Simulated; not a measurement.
All numbers below come from DFT PBE, scalar-relativistic, plane waves, PAW. All cells share a 420 eV cutoff and Γ-centred k meshes spaced about 0.3 Å⁻¹ or finer (0.25 for metals, 2π included). No spin polarisation.

These are static total energies at zero pressure.

Two relaxed structures of WS3:

A.

```
W S
1.0
     2.33102   -4.61513    0.00000
     2.33102    4.61513    0.00000
     0.00000    0.00000    3.32834
W S
1 3
Cartesian
  2.3310 0.0000 0.0000
  2.3310 -1.7713 1.6642
  2.3310 1.7713 1.6642
  0.0000 0.0000 0.0000
```

B.

```
W S
1.0
    10.28913    0.00000    0.00000
    -5.14456    8.91064    0.00000
     0.00000    0.00000    2.92513
W S
2 6
Direct
  0.33333 0.66667 0.75000
  0.66667 0.33333 0.25000
  0.22828 0.45657 0.25000
  0.54343 0.77172 0.25000
  0.22828 0.77172 0.25000
  0.77172 0.54343 0.75000
  0.45657 0.22828 0.75000
  0.77172 0.22828 0.75000
```

Question: Which is lower in energy, and by how much?

Answer: B is lower, by 172 meV/atom. A has space group Cmmm (No. 65), 17.9 Å³/atom and no gap on its mesh; B has space group P6_3/mmc (No. 194), 33.5 Å³/atom and a gap of 0.48 eV. In A, around W lie 6 S at 2.33–2.43 Å; S on a site of symmetry m2m is surrounded by 2 W at 2.43 Å and 2 S at 2.57 Å; around S on a site of symmetry mmm lie 2 W at 2.33 Å. In B, W is surrounded by 6 S at 2.38 Å and 2 W at 2.93 Å; S is surrounded by 2 W at 2.38 Å. Both come from trial cells of a structure search.

Weakly bound directions are ill-defined at this level, which has no dispersion term (P6_3/mmc), and this can change margins and order among such cells. Spin–orbit coupling, which can matter for W, is left out. Kohn–Sham gaps at this level usually fall short of measured ones. With atoms moved at random, B (by 8 meV/atom) fell into a lower structure. A had no clear such test and can be a saddle point.

Wall-clock times, where recorded: PBE cell relaxation (2 runs, 4 to 8 atoms), 70 to 74 s each on one thread; PBE phonon run, 27 min on 3 threads. They ran on Arm Neoverse V1. Launch command of the longest: `dft run input.yaml --threads 3 --pin off --max-ram 7680MiB --backend cpu --events-out ev --progress --plain --runs-dir out`. The times give a sense of scale, and aren't a controlled comparison. The hosts were shared, and the program was a development build.
